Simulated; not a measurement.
# Two states of CoGe

```
CELL_PARAMETERS angstrom
5.48113 -4.55531 0.00000
1.82704 4.55531 0.00000
0.00000 0.00000 -6.69218
ATOMIC_POSITIONS crystal
Co 0.42935 0.71195 0.75000
Co 0.92935 0.21195 0.75000
Co 0.07065 0.78805 0.25000
Co 0.57065 0.28805 0.25000
Ge 0.28900 0.13300 0.75000
Ge 0.78900 0.63300 0.75000
Ge 0.21100 0.36700 0.25000
Ge 0.71100 0.86700 0.25000
```

Single point with PBE. Cutoff 420 eV, PAW datasets, 3×4×3 Γ-centred k mesh, fermi-dirac filling (width 0.1 eV).

State A: Co1 up, Co2 up, Co3 up, Co4 up (collinear spin). State B: Co1 up, Co2 down, Co3 up, Co4 down (collinear spin).

Problem. Compare the two self-consistent states.

Solution. State B is lower by 1.3 meV an atom at zero smearing. So small a gap isn't resolved on this mesh where a state is a metal.

```json
{"state": "A", "free energy (meV/atom)": "1.6", "largest moment in a small sphere (μB)": "1.84", "net moment (μB/cell)": "7.07", "gap on mesh (eV)": "metal", "pressure (GPa)": "-13.2", "largest force (eV/Å)": "0.43"}
{"state": "B", "free energy (meV/atom)": "0.0", "largest moment in a small sphere (μB)": "1.87", "net moment (μB/cell)": "0.00", "gap on mesh (eV)": "metal", "pressure (GPa)": "-13.0", "largest force (eV/Å)": "0.47"}
```

Origin: a known structure type with other elements, at an estimated volume, so it need not be a known compound. Caveats: the k mesh is coarse if the cell is a metal; atoms or cell far from equilibrium.

Time and hardware: of two timed runs behind this (inputs of 8 atoms), the shorter took 2.3 min of wall time and the longer 3.4 min, on one thread (processor not recorded). The program was a development build.
